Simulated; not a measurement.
# Ni, A15: geometry optimisation

Computed with DFT, LDA (PW92), plane waves (420 eV) with PAW, scalar-relativistic. The PAW files were generated under PBE, with cores re-solved for the functional.

k-point mesh 6×6×6, Fermi-Dirac smearing 0.1 eV, no spin polarisation. Cell and atoms relax.

Starting structure:

```
Ni
1.0
     4.43981    0.00000    0.00000
     0.00000    4.43981    0.00000
     0.00000    0.00000    4.43981
Ni
8
Cartesian
  0.0000 0.0000 0.0000
  2.2199 2.2199 2.2199
  1.1100 0.0000 2.2199
  3.3299 0.0000 2.2199
  2.2199 1.1100 0.0000
  2.2199 3.3299 0.0000
  0.0000 2.2199 1.1100
  0.0000 2.2199 3.3299
```

Q: What cell does the relaxation end in?

A: Pm-3n with a = 4.341 Å; 10.23 Å³ per atom against 10.94 at the start (-6.5 %).

Q: How much energy does the relaxation gain?

A: 33.2 meV per atom.

Path of the relaxation (the plane waves are chosen anew near the end, which can shift the energy a little):

| step | E − E(final) (meV/atom) | V (Å³/atom) | P (GPa) | max force (eV/Å) |
| --- | --- | --- | --- | --- |
| 0 | 33.22 | 10.940 | -13.96 | 0.000 |
| 1 | 6.64 | 10.539 | -6.82 | 0.000 |
| 2 | -0.32 | 10.183 | 1.04 | 0.000 |
| 3 | -0.42 | 10.229 | -0.06 | 0.000 |
| 4 | -0.43 | 10.227 | 0.00 | 0.000 |
| 5 | 0.00 | 10.227 | -0.01 | 0.000 |

Spin polarisation is off here; a magnetic state may lie lower.

The run behind this (8 atoms in its input) took 41 s on 2 threads (processor not recorded). The program was a development build.
